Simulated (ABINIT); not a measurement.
# TePd (Pm-3m) in ABINIT: single point with PBE+U

Aim: the single point of TePd with PBE+U.

Program: ABINIT 10.8.3 (patched build). These are calculated values, not measurements. Logs are shortened: lines on timing, memory, paths and dates and some standing lists are left out, and cuts for length are marked. The log counts tension as positive stress, the text compression.

## (1) The crystal as given

The structure is cubic, space group Pm-3m (No. 221). Conventional cell: a = 3.631 Å, b = 3.631 Å, c = 3.631 Å, α = 90.00°, β = 90.00°, γ = 90.00°. Pd (site symmetry m-3m) is surrounded by 8 Te at 3.14 Å. Te (site symmetry m-3m) is surrounded by 8 Pd at 3.14 Å.

Measurements of this composition are mostly on another form, of space group No. 194.

## (2) Single point, PBE+U

run.abi reads:

```
# Pseudopotentials
pp_dirpath "./"
pseudos "Pd.GGA_PBE-dft.xml, Te.GGA_PBE-dft.xml"

# Structure
acell 6.8617715298 6.8617715298 6.8617715298
rprim
     1.0000000000     0.0000000000     0.0000000000
     0.0000000000     1.0000000000     0.0000000000
     0.0000000000     0.0000000000     1.0000000000
ntypat 2
znucl 46 52
natom 2
typat 1 2
xcart
     0.0000000000     0.0000000000     0.0000000000
     1.8155465600     1.8155465600     1.8155465600 Angstrom

# Plane-wave basis
ecut 15.4
pawecutdg 30.8
pawxcdev 0

# k points
kptopt 1
ngkpt 5 5 5
nshiftk 1
shiftk 0.0 0.0 0.0

# Exchange and correlation
ixc 11

# Bands and occupations
nband 21
occopt 7
tsmear 0.00183747

# DFT+U
usepawu 1
lpawu 2 -1
upawu 2.0 0.0 eV
jpawu 0.0 0.0 eV

# SCF cycle
nstep 100
tolvrs 1.0e-9

# Output
iomode 3
prtwf 0
prtden 0
prteig 0
prtebands 0
enunit 1
```

Potentials or basis: unnamed-code PAW PBE default generated set, frozen core.

Started as:

```sh
abinit run.abi > log 2>&1
```

run.abo:

```text
[... set-up lines left out ...]
 ETOT  1  -224.74354601465    -2.247E+02 1.029E+00 1.748E+01
 ETOT  2  -225.69271092208    -9.492E-01 1.935E-01 3.272E+01
 ETOT  3  -225.54241426616     1.503E-01 2.812E-02 4.137E+00
 ETOT  4  -225.52488672472     1.753E-02 5.083E-03 6.722E-02
 ETOT  5  -225.52505664213    -1.699E-04 1.643E-03 7.472E-03
 ETOT  6  -225.52508649618    -2.985E-05 5.383E-04 4.286E-03
 ETOT  7  -225.52506915248     1.734E-05 3.091E-04 1.005E-05
 ETOT  8  -225.52506968297    -5.305E-07 1.031E-04 3.983E-05
 ETOT  9  -225.52506949257     1.904E-07 6.029E-05 1.515E-06
 ETOT 10  -225.52506948908     3.483E-09 2.058E-05 2.407E-08
 ETOT 11  -225.52506948922    -1.407E-10 1.171E-05 2.991E-10

 At SCF step   11       nres2   =  2.99E-10 < tolvrs=  1.00E-09 =>converged.

 Cartesian components of stress tensor (hartree/bohr^3)
  sigma(1 1)=  3.56997433E-04  sigma(3 2)=  0.00000000E+00
  sigma(2 2)=  3.56997433E-04  sigma(3 1)=  0.00000000E+00
  sigma(3 3)=  3.56997433E-04  sigma(2 1)=  0.00000000E+00

--- !ResultsGS
iteration_state: {dtset: 1, }
comment   : Summary of ground state results
lattice_vectors:
- [  6.8617715,   0.0000000,   0.0000000, ]
- [  0.0000000,   6.8617715,   0.0000000, ]
- [  0.0000000,   0.0000000,   6.8617715, ]
lattice_lengths: [   6.86177,    6.86177,    6.86177, ]
lattice_angles: [ 90.000,  90.000,  90.000, ] # degrees, (23, 13, 12)
lattice_volume:   3.2307902E+02
convergence: {deltae: -1.407E-10, res2:  2.991E-10, residm:  1.171E-05, diffor: null, }
etotal    :  -2.25525069E+02
entropy   :   0.00000000E+00
fermie    :   1.17676412E-01
cartesian_stress_tensor: # hartree/bohr^3
- [  3.56997433E-04,   0.00000000E+00,   0.00000000E+00, ]
- [  0.00000000E+00,   3.56997433E-04,   0.00000000E+00, ]
- [  0.00000000E+00,   0.00000000E+00,   3.56997433E-04, ]
pressure_GPa:  -1.0503E+01
xred      :
- [  0.0000E+00,   0.0000E+00,   0.0000E+00, Pd]
- [  5.0000E-01,   5.0000E-01,   5.0000E-01, Te]
cartesian_forces: # hartree/bohr
- [ -0.00000000E+00,  -0.00000000E+00,  -0.00000000E+00, ]
- [ -0.00000000E+00,  -0.00000000E+00,  -0.00000000E+00, ]
force_length_stats: {min:   0.00000000E+00, max:   0.00000000E+00, mean:   0.00000000E+00, }
...

 Integrated electronic density in atomic spheres:
 ------------------------------------------------
 Atom  Sphere_radius  Integrated_density
    1        2.63806         16.98993999
    2        2.63806         13.81979710

 ---------- DFT+U DATA ---------------------------------------------------

 ====== For Atom     1, occupations for correlated orbitals. lpawu =   2

 == Occupation matrix for correlated orbitals:

 Up component only...
     0.82980    0.00000    0.00000    0.00000    0.00000
     0.00000    0.82980    0.00000    0.00000    0.00000
     0.00000    0.00000    0.90273    0.00000    0.00000
     0.00000    0.00000    0.00000    0.82980    0.00000
     0.00000    0.00000    0.00000    0.00000    0.90273

================================================================================

 ----iterations are completed or convergence reached----

 Mean square residual over all n,k,spin=   12.113E-08; max=  11.715E-06
 reduced coordinates (array xred) for    2 atoms
       0.000000000000      0.000000000000      0.000000000000
       0.500000000000      0.500000000000      0.500000000000
 rms dE/dt=  0.0000E+00; max dE/dt=  0.0000E+00; dE/dt below (all hartree)
    1       0.000000000000      0.000000000000      0.000000000000
    2       0.000000000000      0.000000000000      0.000000000000

 cartesian coordinates (angstrom) at end:
    1      0.00000000000000     0.00000000000000     0.00000000000000
    2      1.81554655876490     1.81554655876490     1.81554655876490

 cartesian forces (hartree/bohr) at end:
    1     -0.00000000000000    -0.00000000000000    -0.00000000000000
    2     -0.00000000000000    -0.00000000000000    -0.00000000000000
 frms,max,avg= 0.0000000E+00 0.0000000E+00   0.000E+00  0.000E+00  0.000E+00 h/b

 cartesian forces (eV/Angstrom) at end:
    1     -0.00000000000000    -0.00000000000000    -0.00000000000000
    2     -0.00000000000000    -0.00000000000000    -0.00000000000000
 frms,max,avg= 0.0000000E+00 0.0000000E+00   0.000E+00  0.000E+00  0.000E+00 e/A
 length scales=  6.861771529800  6.861771529800  6.861771529800 bohr
              =  3.631093117530  3.631093117530  3.631093117530 angstroms
 Fermi (or HOMO) energy (eV) =   3.20214   Average Vxc (eV)= -10.63814
 Eigenvalues (   eV  ) for nkpt=  10  k points:
 kpt#   1, nband= 21, wtk=  0.00800, kpt=  0.0000  0.0000  0.0000 (reduced coord)
 -80.00747  -45.77782  -45.77782  -45.77782  -34.32812  -34.32812  -34.31288  -34.31288
 -34.31288   -9.50398    0.18066    0.18066    1.24128    1.24128    1.24128    2.50701
   2.50701    2.50701    4.81064    9.61583    9.61583
 prteigrs : prtvol=0 or 1, do not print more k-points.

--- !EnergyTerms
iteration_state     : {dtset: 1, }
comment             : Components of total free energy in Hartree
kinetic             :  2.55348443600969E+01
hartree             :  5.98486773312328E+01
xc                  : -1.06943972976820E+01
Ewald energy        : -1.53571686821837E+02
psp_core            :  1.15750602908798E+01
local_psp           : -1.32851162632719E+02
PAW spherical_terms : -2.53662854337690E+01
internal            : -2.25524950203798E+02
'-kT*entropy'       : -1.17771556965000E-04
total_energy        : -2.25525067975355E+02
total_energy_eV     : -6.13684973282850E+03
...

--- !EnergyTermsDC
iteration_state     : {dtset: 1, }
comment             : '"Double-counting" decomposition of free energy'
band_energy         : -2.88861464490082E+01
Ewald energy        : -1.53571686821837E+02
psp_core            :  1.15750602908798E+01
xc_dc               : -5.90412193412278E+01
PAW spherical_terms :  4.39904060352631E+00
internal            : -2.25524951717667E+02
'-kT*entropy'       : -1.17771556965000E-04
total_energy_dc     : -2.25525069489224E+02
total_energy_dc_eV  : -6.13684977402297E+03
...

--- !EnergyTermsWithPAWCore
iteration_state     : {dtset: 1, }
comment             : 'Components of total free energy, including PAW core contributions'
Total energy        : -1.14837981502421E+04
Total energy DC     : -1.14837981517560E+04
Total energy (eV)   : -3.12490067037120E+05
Total energy DC (eV): -3.12490067078315E+05
...

 Cartesian components of stress tensor (hartree/bohr^3)
  sigma(1 1)=  3.56997433E-04  sigma(3 2)=  0.00000000E+00
  sigma(2 2)=  3.56997433E-04  sigma(3 1)=  0.00000000E+00
  sigma(3 3)=  3.56997433E-04  sigma(2 1)=  0.00000000E+00

-Cartesian components of stress tensor (GPa)         [Pressure= -1.0503E+01 GPa]
- sigma(1 1)=  1.05032271E+01  sigma(3 2)=  0.00000000E+00
- sigma(2 2)=  1.05032271E+01  sigma(3 1)=  0.00000000E+00
- sigma(3 3)=  1.05032271E+01  sigma(2 1)=  0.00000000E+00

== END DATASET(S) ==============================================================
================================================================================

 -outvars: echo values of variables after computation  --------
            acell      6.8617715298E+00  6.8617715298E+00  6.8617715298E+00 Bohr
           etotal     -2.2552506949E+02
            fcart     -0.0000000000E+00 -0.0000000000E+00 -0.0000000000E+00
                      -0.0000000000E+00 -0.0000000000E+00 -0.0000000000E+00
           strten      3.5699743284E-04  3.5699743284E-04  3.5699743284E-04
                       0.0000000000E+00  0.0000000000E+00  0.0000000000E+00
           xangst      0.0000000000E+00  0.0000000000E+00  0.0000000000E+00
                       1.8155465588E+00  1.8155465588E+00  1.8155465588E+00
             xred      0.0000000000E+00  0.0000000000E+00  0.0000000000E+00
                       5.0000000000E-01  5.0000000000E-01  5.0000000000E-01
 Calculation completed.
```

It took 16 s on 1 thread of AMD EPYC 9R45 (Zen 5), shared host; peak memory 0.21 GiB.

What came out:

```
Free energy                                           : -6136.8498 eV
Pressure                                              : -10.5 GPa
Band gap on the k mesh                                : none (metal or under the smearing width)
Valence electrons inside the program's atomic spheres : Pd 16.99; Te 13.82
```

Eigenvalues of the final occupation matrices:
```csv
site,spin,trace,eigenvalues
atom 1,1,4.29,0.83 0.83 0.83 0.90 0.90
```

Caveat: U without spin polarisation on a metal has little footing; the U is typed as a test and isn't derived for this compound. The run has no spin-orbit coupling, so splittings on Te are missing.
